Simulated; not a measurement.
The calculation used DFT PBE, scalar-relativistic, plane waves, PAW. The screen uses 420 eV, coarse Γ-centred meshes (up to 0.6 Å⁻¹ on the start cell), Gaussian smearing of 0.2 eV, tolerances of 0.08 eV/Å and 0.8 GPa and 16 steps at most, with the symmetry of each start kept. No spin polarisation. Energies are free energies per atom, good to about 0.1 eV/atom between metallic cells, end volumes are rough, and groups of ends are read at 0.1 Å.

Two unrelaxed guesses for Ti2TeAs2:

A.

```xyz
10
Lattice="-3.3021 3.3021 6.0850 3.3021 -3.3021 6.0850 3.3021 3.3021 -6.0850" Properties=species:S:1:pos:R:3 pbc="T T T"
Ti    3.3021    1.6510    1.5212
Ti    0.0000    1.6510    7.6062
Ti    1.6510    3.3021   -1.5212
Ti    1.6510    0.0000    4.5637
Te    0.0000    0.0000    6.0850
Te    3.3021    0.0000    3.0425
As    0.0000    4.9531    1.5212
As    0.0000    1.6510    1.5212
As    1.6510    3.3021    4.5637
As   -1.6510    3.3021    4.5637
```

B.

```xyz
5
Lattice="4.6826 0.0000 0.0000 -2.3413 4.0553 0.0000 0.0000 0.0000 6.4704" Properties=species:S:1:pos:R:3 pbc="T T T"
Ti    0.0000    2.7035    5.4143
Ti    0.0000    0.0000    3.6711
Te    2.3413    1.3518    1.5823
As    2.3413    1.3518    3.5461
As    2.3413    1.3518    6.2430
```

**Question.** Which is lower as given, and which after relaxing?

**Answer.** As given, A is lower by 1.39 eV/atom. Relaxed, B is lower by 0.69 eV/atom, so the order turns round. A goes from I4_1/amd at 26.5 Å³/atom to I4_1/amd at 26.5 Å³/atom and gains 1.54 eV/atom. B goes from P3m1 at 24.6 Å³/atom to P3m1 at 21.9 Å³/atom and gains 3.61 eV/atom. The closest pair in A goes from Ti–Te at 2.25 Å to Ti–As, As–As and Ti–Ti at 2.59 Å. The closest pair in B goes from Te–As at 1.81 Å to Ti–As at 2.59 Å. At the end: counting As or Te atoms around Ti (for each partner element, those within 1.25 times its shortest distance or 1.15 times the sum of covalent radii, where it is the nearest in units of that sum or under 1.3), A has Ti 4 and B has Ti 6. A holds As–As chains (shortest 2.59 Å); in B the shortest As–As distance is 2.77 Å, near bonding range too.

Spin–orbit coupling, which can matter for Te, is left out.

Time and hardware: of two of the runs behind this (PBE cell relaxation; inputs of 5 to 10 atoms), the shorter took 59 s of wall time and the longer 5 min, on one thread of Intel Xeon Platinum 8375C (Ice Lake). Launch command: `dft run input.yaml --threads 1 --pin off --max-ram 2560MiB --backend cpu --events-out ev --progress --plain --runs-dir out`. The hosts were shared, so the times are rough. The program was a development build.
